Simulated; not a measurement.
Input, command and steps of a relaxation.

```yaml
crystal:
  lattice:
    - [3.02024944, -5.23122544, 0.0]
    - [3.02024942, 5.23122544, 0.0]
    - [0.0, 0.0, 9.66479818]
  atoms:
    - { symbol: Al, position: [0.3354394876, 0.1686498239, 0.1278340574] }
    - { symbol: Al, position: [0.8269413516, 0.1631793399, 0.124599095] }
    - { symbol: Al, position: [0.835893527, 0.1623838511, 0.6296439203] }
    - { symbol: Al, position: [0.3363785896, 0.6692808549, 0.122505285] }
    - { symbol: Al, position: [0.3396154562, 0.6673056798, 0.6227324033] }
    - { symbol: Al, position: [0.8380508944, 0.6677236379, 0.124652562] }
    - { symbol: Al, position: [0.8322235802, 0.6622044116, 0.6252434607] }
    - { symbol: Al, position: [0.6619859805, 0.3333601519, 0.8732446834] }
    - { symbol: Al, position: [0.6666898212, 0.833167598, 0.3764833462] }
    - { symbol: Al, position: [0.6633925688, 0.821869994, 0.8774151017] }
    - { symbol: Zr, position: [0.3324224782, 0.1681345625, 0.626008804] }
    - { symbol: Zr, position: [0.6709986177, 0.3327925111, 0.3742891469] }
    - { symbol: Zr, position: [0.1664419007, 0.3287214336, 0.3746607284] }
    - { symbol: Zr, position: [0.1642536335, 0.3355892224, 0.8735586039] }
    - { symbol: Zr, position: [0.1672328295, 0.8350278299, 0.3754606015] }
    - { symbol: Zr, position: [0.1683475324, 0.8339546746, 0.8754249361] }
  symmetry: { detect: false }
basis:
  ecutwfc: 420
kpoints:
  mp_grid: { grid: [3, 3, 2], shift: [0.0, 0.0, 0.5] }
hamiltonian:
  xc: pbe
scf:
  occupations: { method: gaussian, width: 0.1 }
  lower_state_search: "off"
output:
  forces: true
  stress: true
  eigenvalues: true
relax:
  adjacent_minimum: "off"
  f_tol: 0.04
  max_steps: 50
  cell: { stress_tol: 0.3 }
```

```bash
dft run input.yaml --threads 4 --pin off --max-ram 9216MiB --backend cpu --events-out ev --progress --plain --runs-dir out
```

The calculation used DFT PBE, scalar-relativistic, plane waves, PAW.

Of 6 frames 6 are shown, positions in Å and forces in eV/Å; the SCF threshold varies from step to step. Steps run on the plane waves of an earlier cell, with a Pulay correction in the pressure. The basis is chosen afresh for the last frame, the zero of the energies, and can be on the way; energy and pressure step there, also at an unchanged geometry. The mark taken_back stands on steps that the optimiser undid.

```xyz
16
Lattice="3.0202 -5.2312 0.0000 3.0202 5.2312 0.0000 0.0000 0.0000 9.6648" Properties=species:S:1:pos:R:3:forces:R:3 pbc="T T T" step=1 free_energy_over_end_meV_per_atom=13.67 pressure_GPa=0.10
Al    1.5225   -0.8725    1.2355    0.0790   -0.0100   -0.3200
Al    2.9904   -3.4723    1.2042   -0.1870   -0.0770   -0.1980
Al    3.0150   -3.5233    6.0854   -0.0040    0.3750   -0.2520
Al    3.0373    1.7415    1.1840    0.1900   -0.2100    0.1510
Al    3.0412    1.7142    6.0186   -0.1020    0.1880    0.1470
Al    4.5478   -0.8910    1.2047   -0.1550    0.2550   -0.0950
Al    4.5135   -0.8894    6.0429   -0.0120   -0.2330   -0.0420
Al    3.0062   -1.7191    8.4397    0.1660   -0.1300    0.3910
Al    4.5299    0.8709    3.6386   -0.0630   -0.0460   -0.3800
Al    4.4859    0.8290    8.4800    0.1470    0.0950    0.2990
Zr    1.5118   -0.8594    6.0502   -0.0740   -0.1400    0.2870
Zr    3.0317   -1.7692    3.6174    0.0570    0.0170    0.0350
Zr    1.4955    0.8489    3.6210    0.2530    0.6280   -0.1450
Zr    1.5096    0.8963    8.4428   -0.0590   -0.2570    0.3190
Zr    3.0271    3.4934    3.6288   -0.3410   -0.4710   -0.1400
Zr    3.0272    3.4819    8.4608    0.1050    0.0170   -0.0580
16
Lattice="2.9643 -5.1693 0.0437 3.0115 5.1966 0.0086 0.0837 -0.0325 9.8384" Properties=species:S:1:pos:R:3:forces:R:3 pbc="T T T" step=2 free_energy_over_end_meV_per_atom=15.17 pressure_GPa=0.48 taken_back
Al    1.5077   -0.8717    1.2046   -0.0590   -0.0750    0.4130
Al    2.9204   -3.4491    1.2193   -0.0230    0.0430    0.2560
Al    3.0119   -3.3777    6.1737    0.1260   -0.2890    0.1480
Al    3.0639    1.6759    1.2431    0.0610    0.0580   -0.1790
Al    3.0403    1.7276    6.2076   -0.0770   -0.1500   -0.0540
Al    4.4689   -0.8247    1.2338    0.0590   -0.0350    0.0810
Al    4.5008   -0.9097    6.1889   -0.0430    0.0770    0.0240
Al    3.1460   -1.7809    8.7449   -0.2860    0.0730   -0.2250
Al    4.5046    0.8610    3.6341    0.1720    0.0030   -0.0750
Al    4.5964    0.8216    8.7350   -0.0990   -0.0650   -0.0270
Zr    1.5024   -0.8714    6.2588   -0.2090    0.3510   -0.5160
Zr    2.9649   -1.6911    3.6854   -0.4530    0.1900    0.1160
Zr    1.5542    1.0114    3.6410   -0.2300   -1.2300    0.1940
Zr    1.5821    0.7600    8.7028    0.3500    0.4910   -0.5090
Zr    2.9425    3.3675    3.6444    0.8560    0.6920    0.1480
Zr    3.1373    3.3906    8.6453   -0.1470   -0.1360    0.2030
16
Lattice="2.9856 -5.2043 0.0253 3.0140 5.2206 0.0012 0.0424 -0.0223 9.7896" Properties=species:S:1:pos:R:3:forces:R:3 pbc="T T T" step=3 free_energy_over_end_meV_per_atom=1.05 pressure_GPa=-0.23
Al    1.5171   -0.8790    1.2276   -0.0090    0.0250    0.0240
Al    2.9461   -3.4665    1.2258   -0.0090   -0.0270    0.0010
Al    3.0079   -3.4445    6.1449    0.0720    0.0690    0.0120
Al    3.0653    1.7002    1.2170    0.0260   -0.0300    0.0000
Al    3.0276    1.7256    6.1346   -0.0700    0.0430    0.0270
Al    4.4947   -0.8465    1.2312   -0.0230    0.0450    0.0080
Al    4.4878   -0.9125    6.1398   -0.0320   -0.0820    0.0200
Al    3.0544   -1.7533    8.6372   -0.0060   -0.0160    0.0360
Al    4.5235    0.8554    3.6128    0.0310   -0.0130   -0.1440
Al    4.5446    0.8287    8.6621    0.0380    0.0320    0.0760
Zr    1.4786   -0.8556    6.1752   -0.0540    0.0360   -0.0520
Zr    2.9864   -1.7346    3.6772    0.0220    0.0010    0.0120
Zr    1.5331    0.9027    3.6431   -0.0230   -0.0770    0.0220
Zr    1.5592    0.8434    8.5944    0.0050   -0.0180   -0.0160
Zr    3.0036    3.4289    3.6461    0.0350    0.0580    0.0200
Zr    3.0747    3.4405    8.5964   -0.0020   -0.0470   -0.0460
16
Lattice="2.9730 -5.1950 0.0231 3.0138 5.2186 0.0010 0.0386 -0.0205 9.7926" Properties=species:S:1:pos:R:3:forces:R:3 pbc="T T T" step=4 free_energy_over_end_meV_per_atom=0.28 pressure_GPa=0.08
Al    1.5082   -0.8739    1.2298   -0.0060   -0.0020    0.0140
Al    2.9405   -3.4642    1.2238    0.0260   -0.0020    0.0160
Al    3.0023   -3.4145    6.1473    0.0260    0.0120    0.0300
Al    3.0649    1.6970    1.2174   -0.0170    0.0150   -0.0100
Al    3.0069    1.7368    6.1392   -0.0310    0.0080    0.0000
Al    4.4793   -0.8339    1.2279    0.0030   -0.0140    0.0060
Al    4.4594   -0.9147    6.1458   -0.0190   -0.0150    0.0270
Al    3.0412   -1.7523    8.6511   -0.0070   -0.0120   -0.0090
Al    4.5219    0.8583    3.5730    0.0160   -0.0010   -0.0410
Al    4.5460    0.8396    8.6835    0.0110    0.0000    0.0030
Zr    1.4536   -0.8433    6.1712   -0.0330    0.0230   -0.0070
Zr    2.9822   -1.7292    3.6762    0.0000    0.0010   -0.0200
Zr    1.5344    0.8984    3.6453   -0.0020   -0.0320    0.0250
Zr    1.5588    0.8375    8.5971    0.0260    0.0250   -0.0410
Zr    3.0038    3.4297    3.6466    0.0140    0.0100    0.0170
Zr    3.0682    3.4335    8.5956   -0.0060   -0.0170   -0.0120
16
Lattice="2.9598 -5.2022 0.0198 3.0248 5.2397 0.0001 0.0319 -0.0182 9.7981" Properties=species:S:1:pos:R:3:forces:R:3 pbc="T T T" step=5 free_energy_over_end_meV_per_atom=0.02 pressure_GPa=-0.16
Al    1.4967   -0.8720    1.2294    0.0320   -0.0200    0.0060
Al    2.9572   -3.4683    1.2232   -0.0180   -0.0070    0.0000
Al    2.9836   -3.3929    6.1597    0.0100    0.0120    0.0050
Al    3.0655    1.7149    1.2144    0.0110   -0.0080    0.0060
Al    2.9893    1.7575    6.1389   -0.0090    0.0150   -0.0020
Al    4.4734   -0.8385    1.2225   -0.0070    0.0210    0.0080
Al    4.4209   -0.8990    6.1593   -0.0020   -0.0180    0.0100
Al    3.0276   -1.7583    8.6539   -0.0010    0.0020   -0.0270
Al    4.5339    0.8674    3.5494   -0.0050   -0.0010    0.0000
Al    4.5563    0.8556    8.6961    0.0060   -0.0020   -0.0080
Zr    1.4142   -0.8265    6.1704   -0.0150    0.0080   -0.0250
Zr    2.9810   -1.7306    3.6704   -0.0190    0.0160   -0.0200
Zr    1.5460    0.8946    3.6539    0.0170    0.0220    0.0120
Zr    1.5712    0.8446    8.5915   -0.0060   -0.0020    0.0250
Zr    3.0131    3.4401    3.6535    0.0000   -0.0280    0.0140
Zr    3.0700    3.4465    8.5943    0.0070   -0.0090   -0.0050
16
Lattice="2.9598 -5.2022 0.0198 3.0248 5.2397 0.0001 0.0319 -0.0182 9.7981" Properties=species:S:1:pos:R:3:forces:R:3 pbc="T T T" step=6 free_energy_over_end_meV_per_atom=0.00 pressure_GPa=-0.16
Al    1.4967   -0.8720    1.2294    0.0320   -0.0200    0.0060
Al    2.9572   -3.4683    1.2232   -0.0180   -0.0070    0.0000
Al    2.9836   -3.3929    6.1597    0.0100    0.0120    0.0050
Al    3.0655    1.7149    1.2144    0.0110   -0.0070    0.0060
Al    2.9893    1.7575    6.1389   -0.0090    0.0150   -0.0020
Al    4.4734   -0.8385    1.2225   -0.0070    0.0210    0.0080
Al    4.4209   -0.8990    6.1593   -0.0020   -0.0180    0.0100
Al    3.0276   -1.7583    8.6539   -0.0010    0.0020   -0.0270
Al    4.5339    0.8674    3.5494   -0.0050   -0.0010    0.0000
Al    4.5563    0.8556    8.6961    0.0060   -0.0020   -0.0080
Zr    1.4142   -0.8265    6.1704   -0.0150    0.0080   -0.0250
Zr    2.9810   -1.7306    3.6704   -0.0190    0.0160   -0.0200
Zr    1.5460    0.8946    3.6539    0.0170    0.0220    0.0120
Zr    1.5712    0.8446    8.5915   -0.0060   -0.0020    0.0250
Zr    3.0131    3.4401    3.6535    0.0000   -0.0280    0.0140
Zr    3.0700    3.4465    8.5943    0.0070   -0.0090   -0.0050
```

The run took 31 s on 4 threads of Arm Neoverse V2 (shared host), peak memory 0.79 GiB.

The k mesh is coarse.